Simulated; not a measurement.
This guess for Si₃GeC₄ is about to be relaxed.

```
Si Ge C
1.0
     3.44385    0.00000    0.00000
    -1.72192    2.98246    0.00000
     0.00000    0.00000   11.30633
Si Ge C
3 1 4
Direct
  0.33333 0.66667 0.24980
  0.66667 0.33333 0.49980
  0.66667 0.33333 0.99980
  0.33333 0.66667 0.74980
  0.33333 0.66667 0.43770
  0.33333 0.66667 0.93770
  0.66667 0.33333 0.18770
  0.66667 0.33333 0.68770
```

Computed with an electronic-structure code, DFT PBE, scalar-relativistic, plane waves, PAW. Cutoff 420 eV, Gaussian smearing, Γ-centred meshes. Cell and atoms relax first on a coarse mesh and then on a converged one. In between, the cell is made exact in the group found at 0.06 Å. The steps can't lower the symmetry of their start. No spin polarisation.

A guess keeps its type if space group and coordination stay and the shape of the cell changes little (axis ratios within about 15 %, angles within 6°); the volume may change.

**Question.** Does this structure survive the relaxation?

**Answer.** It keeps its type. The symmetry stays P3m1 (No. 156). The volume per atom shrinks by 24.8 %, from 14.5 to 10.9 Å³. The shortest distance goes from 2.11 Å (Ge–C and Si–C) to 1.90 Å (Si–C). The ratio c/a of the conventional cell changes by a factor of 1.00. Counting neighbours within 15 % of an atom's shortest distance, the start has C 4, Ge 4, Si 4 and the end C 4, Ge 4, Si 4.

The last run used a 12×12×4 mesh (in the run's order of axes) for its 8-atom cell and Gaussian smearing of 0.02 eV. A structure relaxed within its symmetry needn't be a true minimum.

Wall times with 8 atoms in the input, where recorded: PBE single point, 4.1 s; PBE cell relaxation (2 runs), 32 to 74 s each. They ran on one thread of Arm Neoverse V1. Launch command: `dft run input.yaml --threads 1 --pin off --max-ram 2560MiB --backend cpu --events-out ev --progress --plain --runs-dir out`. This isn't a like-for-like benchmark. The hosts were shared, so the times are rough. The program was a development build.
